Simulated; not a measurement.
The system is TiO.

```
CELL_PARAMETERS angstrom
3.00943 0.00000 0.00000
-1.50472 2.60625 0.00000
0.00000 0.00000 2.93706
ATOMIC_POSITIONS crystal
Ti 0.00000 0.00000 0.00000
O 0.66667 0.33333 0.50000
```

The cell comes from a database or a generator and needn't be the stable form of this composition.

| Item | Value |
| --- | --- |
| Program | unnamed code |
| Task | relaxation of cell and atoms |
| Functional | PBEsol |
| Potentials or basis | built-in PAW |
| Cutoff | 420 eV (not typed: the program's choice for these potentials) |
| k mesh | 10 × 10 × 9 |
| Occupations | fermi-dirac, width 0.05 eV |
| Spin | no spin polarisation |

At the start: volume 11.52 Å³/atom.

Question: Where does the relaxation end?

Answer: It ends after 9 steps and the volume is 9.41 Å³/atom (-18.3 %); space group P-6m2 (No. 187, to 0.05 Å).

The path:
```
step  energy change (eV)  largest force (eV/Å)  volume (Å³)
   1              0.0000                0.0000        23.04
   2             -0.4487                0.0000        20.33
   3             -0.5212                0.0000        18.28
   4             -0.5341                0.0000        18.89
   5             -0.5342                0.0000        18.87
   6             -0.5342                0.0000        18.87
   7             -0.5277                0.0000        18.87
   8             -0.5281                0.0000        18.82
   9             -0.5279                0.0000        18.82
```

Final structure:
```
Ti O
1.0
     2.78879    0.00000    0.00000
    -1.39440    2.41517    0.00000
     0.00000    0.00000    2.79408
Ti O
1 1
Cartesian
  0.0000 0.0000 0.0000
  1.3944 0.8051 1.3970
```

Caveat: the volume moved by over 15 %; the plane-wave basis is chosen anew once the cell has moved, so the energies of steps on either side of that aren't comparable; the pressure holds a Pulay correction of +0.7 GPa for the finite cutoff; the PAW data sets come from PBE, with cores solved anew for the run's functional, which leaves a small shift of forces and pressure.

Time and hardware: the PBEsol cell relaxation behind this (2 atoms in its input) needed 13 s on 2 threads of Arm Neoverse V1, with a peak memory of 0.31 GiB. The command was `dft run input.yaml --threads 2 --pin off --max-ram 5632MiB --backend cpu --events-out ev --progress --plain --runs-dir out`. The host was shared, so the time is rough. The program was a development build.
